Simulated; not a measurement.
All numbers below come from DFT PBE, scalar-relativistic, plane waves, PAW. All cells share a 420 eV cutoff and Γ-centred k meshes spaced about 0.3 Å⁻¹ or finer (0.25 for metals, 2π included). No spin polarisation.

These are static total energies at zero pressure.

Two relaxed structures of Lu₃Si₂N₃:

A.

```xyz
8
Lattice="-1.6736 1.6736 10.9040 1.6736 -1.6736 10.9040 1.6736 1.6736 -10.9040" Properties=species:S:1:pos:R:3 pbc="T T T"
Lu    0.0000    0.0000    0.0000
Lu    0.0000    0.0000    8.5132
Lu    0.0000    0.0000   13.2948
Si    1.6736    0.0000    5.4520
Si    0.0000    1.6736    5.4520
N     0.0000    0.0000   19.5350
N     0.0000    0.0000    2.2730
N     0.0000    0.0000   10.9040
```

B.

```xyz
8
Lattice="-1.7166 1.7166 9.2343 1.7166 -1.7166 9.2343 1.7166 1.7166 -9.2343" Properties=species:S:1:pos:R:3 pbc="T T T"
Lu    0.0000    0.0000    0.0000
Lu    0.0000    0.0000    6.9404
Lu    0.0000    0.0000   11.5282
Si    0.0000    0.0000    4.1927
Si    0.0000    0.0000   14.2758
N     0.0000    0.0000    2.3686
N     0.0000    0.0000   16.0999
N     0.0000    0.0000    9.2343
```

Question: Which is lower in energy, and by how much?

Answer: B is lower, by 181 meV/atom. A has space group I4/mmm (No. 139), 15.3 Å³/atom and no gap on its mesh; B has space group I4/mmm (No. 139), 13.6 Å³/atom and no gap. Counting N atoms around Lu and Si (those within 1.25 times the shortest such distance or 1.15 times the sum of covalent radii, 1.27 where that leaves under three; the shortest distance is added where it exceeds 1.18 times the sum of covalent radii; a slash parts the counts of unlike sites), A has Lu 5/6, Si 4 from 3.6 Å and B has Lu 5/6, Si 1. A holds Si–Si nets (shortest 2.37 Å); in B the shortest Si–Si distance is 2.57 Å, near bonding range too. The denser one is the lower, and pressure would at first widen the difference. Both come from trial cells of a structure search.

With atoms moved at random, B came back. A had no clear such test and can be a saddle point.

Wall time of the runs, where recorded: PBE cell relaxation (2 runs, 8 atoms), 3.1 to 8.6 min each on one thread; PBE phonon run, 21 min on 3 threads. They ran on Intel Xeon 6975P-C (Granite Rapids). Launch command of the longest: `dft run input.yaml --threads 3 --pin off --max-ram 7680MiB --backend cpu --events-out ev --progress --plain --runs-dir out`. The times give a sense of scale, and aren't a controlled comparison. The hosts were shared, so the times are rough. The program was a development build.
